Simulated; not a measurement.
**WCl6, a strained cell with displaced atoms**

```
CELL_PARAMETERS angstrom
3.03921 5.08658 0.04308
-3.22198 5.19210 0.12459
-3.23551 1.85428 5.58456
ATOMIC_POSITIONS crystal
W 0.93213 0.02725 0.98278
Cl 0.35382 0.85292 0.20419
Cl 0.78717 0.10570 0.28958
Cl 0.11296 0.55373 0.23612
Cl 0.57685 0.12626 0.79255
Cl 0.24607 0.87971 0.75964
Cl 0.91000 0.46087 0.75801
```

Level: r2SCAN, no spin polarisation; 500 eV; 4×4×3 (shifted by 0, 0.5, 0.5 steps) mesh; fermi-dirac occupations (width 0.071 eV); the program, fixed geometry.

Task: What do density and ELF say about some of the short contacts?

Result: W–Cl at 2.11 Å: least valence density 1.06 e/Å³ and ELF 0.41 there. Cl–Cl at 2.73 Å: least valence density 0.27 e/Å³ and ELF 0.13 there, a closed-shell (ionic or weak) contact. These are pseudo-fields; inside the PAW spheres they differ from the all-electron ones.

Task: Where is the largest force?

Result: The largest is on W1: 3.89 eV/Å, components (0.61, 3.48, 1.62). It makes 165° with the line to a nearest neighbour, Cl5 at 2.11 Å, pointing away from it.

Task: What is the formation energy?

Result: -0.80 eV an atom against the elements' usual phases (free molecules for gases, crystals otherwise, with no correction for O₂ or N₂), so it is bound against them; other compounds may still compete. Relaxing would lower it.

Task: What is the band gap?

Result: The gap on the k mesh is 1.08 eV; the mesh may miss the band edges, so the true gap of this level can be smaller.

Task: Is the cell too large or too small?

Result: The pressure is 4.6 GPa (compression positive), so with the atoms held at these fractions the cell would first expand; the forces are large, so a full relaxation may end otherwise. The principal stresses -4.4, 7.5, 10.7 GPa differ, so its shape would change too.

Origin: a strained cell with displaced atoms, so it need not be a known compound. Caveats: an odd or shifted mesh can miss the band edges, so this level's true gap may be smaller; no spin-orbit coupling, which can shift this gap by tenths of an eV; atoms or cell far from equilibrium.

Cost: the run behind this (7 atoms in its input) took 18 s of wall time on one thread (processor not recorded). The program was a development build.
